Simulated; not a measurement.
Theory: DFT PBE, scalar-relativistic, plane waves, PAW. All cells share a 420 eV cutoff and Γ-centred k meshes spaced about 0.3 Å⁻¹ or finer (0.25 for metals, 2π included). These runs have no spin polarisation.

This relaxed NiH3 cell comes from a structure search over trial cells.

```xyz
4
Lattice="2.7088 0.0000 0.0000 -1.3544 2.3459 0.0000 0.0000 0.0000 3.4011" Properties=species:S:1:pos:R:3 pbc="T T T"
Ni    0.0000    0.0000    0.0000
H     0.0000    1.5639    0.6724
H     1.3544    0.7820    2.7287
H     0.0000    0.0000    1.7006
```

**Question.** Does it survive phonon and random-displacement tests?

**Answer.** As far as tested, yes. The phonons on a 3×3×2 q mesh of the computed 4-atom cell show no imaginary mode. (Phonon run: 18×18×10 k mesh, Gaussian smearing of 0.10 eV.) After random moves of the atoms it relaxes back. The optical modes at Γ run from 648 to 1152 cm⁻¹, and the highest mode on the mesh lies at 1208 cm⁻¹. Ni has 8 H at 1.70 Å; H on a site of symmetry 3m is surrounded by 3 Ni at 1.70 Å, 3 H at 1.87 Å and 3 H at 2.06 Å; H on a site of symmetry -3m has 2 Ni at 1.70 Å and 6 H at 1.87 Å. The phonon run warned that its eigensolver hadn't fully converged.

Spin polarisation was left out, though Ni can carry moments; a magnetic state may lie lower. Phonons of metals hang on the k mesh and the smearing.

Wall-clock times, where recorded: PBE cell relaxation (4 atoms), 32 s on one thread; PBE phonon run, 7 min on 3 threads. They ran on Arm Neoverse V1. Launch command of the longer: `dft run input.yaml --threads 3 --pin off --max-ram 7680MiB --backend cpu --events-out ev --progress --plain --runs-dir out`. The times give a sense of scale, and aren't a controlled comparison. The hosts were shared with other jobs. The program was a development build.
